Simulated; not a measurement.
**ZnCuPO: reading a single point**

```
CELL_PARAMETERS angstrom
3.50287 0.12393 0.02214
0.12393 3.55214 -0.04706
0.04805 -0.10214 7.59021
ATOMIC_POSITIONS crystal
Zn 0.21895 0.30474 0.69016
Zn 0.76889 0.75035 0.36805
Cu 0.69449 0.22176 0.97599
Cu 0.25708 0.70289 0.99999
P 0.24750 0.25689 0.19579
P 0.74132 0.80261 0.79292
O 0.76630 0.28675 0.52504
O 0.26247 0.68896 0.51160
```

Single point with PBE, no spin polarisation. Cutoff 420 eV, PAW datasets, 5×5×3 (shifted by 0.5, 0.5, 0.5 steps) k mesh, fermi-dirac filling (width 0.1 eV).

(1) What is the formation energy?

(2) Describe some of the short contacts.

(3) Which atom feels the largest force, and which way?

(4) What does the stress say?

(5) Metal or insulator?

Origin: a cell with some sites substituted, so it need not be a known compound. Caveats: many states at the Fermi level without spin polarisation, so a magnetic state may lie lower; the k mesh is coarse if the cell is a metal; atoms or cell far from equilibrium.

## Answers

(1) 0.17 eV an atom against the elements' usual phases (free molecules for gases, crystals otherwise, with no correction for O₂ or N₂), so at this geometry it isn't bound against them. Relaxing would lower it.

(2) Zn–O at 1.96 Å: least valence density 0.60 e/Å³ and ELF 0.20 there. O–O at 2.20 Å: least valence density 0.31 e/Å³ and ELF 0.11 there. Cu–Cu at 2.22 Å: least valence density 0.50 e/Å³ and ELF 0.22 there. Cu–P at 2.01 Å is left out, since its least density falls inside a PAW sphere. These are pseudo-fields; inside the PAW spheres they differ from the all-electron ones.

(3) The largest is on Cu3: 2.84 eV/Å, components (1.74, 1.38, 1.77). It makes 138° with the line to a nearest neighbour, P6 at 2.01 Å, pointing away from it.

(4) The pressure is 17.0 GPa (compression positive), so with the atoms held at these fractions the cell would first expand; the forces are large, so a full relaxation may end otherwise. The principal stresses 9.9, 16.2, 24.8 GPa differ, so its shape would change too.

(5) It is a metal, with about 4.3 states/eV a cell as the mean within 0.25 eV of the Fermi level, mostly O p (43 %) and P p (35 %).

The run behind this (8 atoms in its input) took 12 s on one thread (processor not recorded). The program was a development build.
